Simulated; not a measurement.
**Cl started on a P site in chalcopyrite CdSiP2, 64 atoms, charge +2**

All numbers come from an electronic-structure code (PAW, plane waves, no spin–orbit coupling) at the single k point (¼, ¼, ¼) without its symmetry partners. The atoms were relaxed with PBEsol in a fixed cell; other functionals are single points on those atoms unless said otherwise. The valence top and gap of the host come from its small cell on a dense mesh, with the band extrema sought between the mesh points, lined up by the mean potential, PBEsol gap 1.24 eV, HSE06 gap 2.00 eV. The charge correction uses an assumed dielectric constant of 10.

Cell: a = 11.289 Å, b = 11.289 Å, c = 10.501 Å, α = 90.00°, β = 90.00°, γ = 90.00°.

Nearest atoms after relaxation, from the placed atom (for vacancies from the middle of the vacant sites): Si at 2.24 Å, Si at 2.80 Å, Cd at 2.95 Å, Cd at 2.97 Å, P at 3.48 Å, P at 3.49 Å, P at 3.59 Å.

Chemical potentials μ are those of reference phases of the elements at zero temperature by the same functional (the usual solids, diamond for C, grey Sn, and the molecules H2, N2, O2, F2, Cl2, Br2 and S8).

```csv
functional,E(defect) − E(host) − Σ nμ + q·E_VBM (eV),monopole (eV),alignment (eV),formation energy at E_F = VBM (eV),moment (μB),"wall time, shared host"
PBEsol,-0.94,0.74,-0.22,-0.42,0 (no spin),8.2 s on NVIDIA GB200 (relaxation)
```

Estimate the formation energy and moment that HSE06 gives on these atoms.

-0.90 eV at E_F = VBM (-1.45 eV before the monopole term 0.74 eV and the alignment -0.19 eV), moment 0 (no spin).

HSE06 one-electron levels near the gap (the ten most localised at most), from the host's valence top, not corrected for the charge's images:

| level (eV) | spin | filling | atoms sharing it | element of the atom with most weight |
| --- | --- | --- | --- | --- |
| -0.28 | both | 2.00 | 38.0 | spread |
| -0.23 | both | 2.00 | 31.4 | spread |
| -0.13 | both | 2.00 | 37.2 | spread |
| 1.94 | both | 0.00 | 9.2 | Si |

All elements are taken at their own reference at once; growth conditions shift these energies, within the limits that competing phases set.

One k point and a cell of this size can leave errors of several tenths of an eV in such numbers.
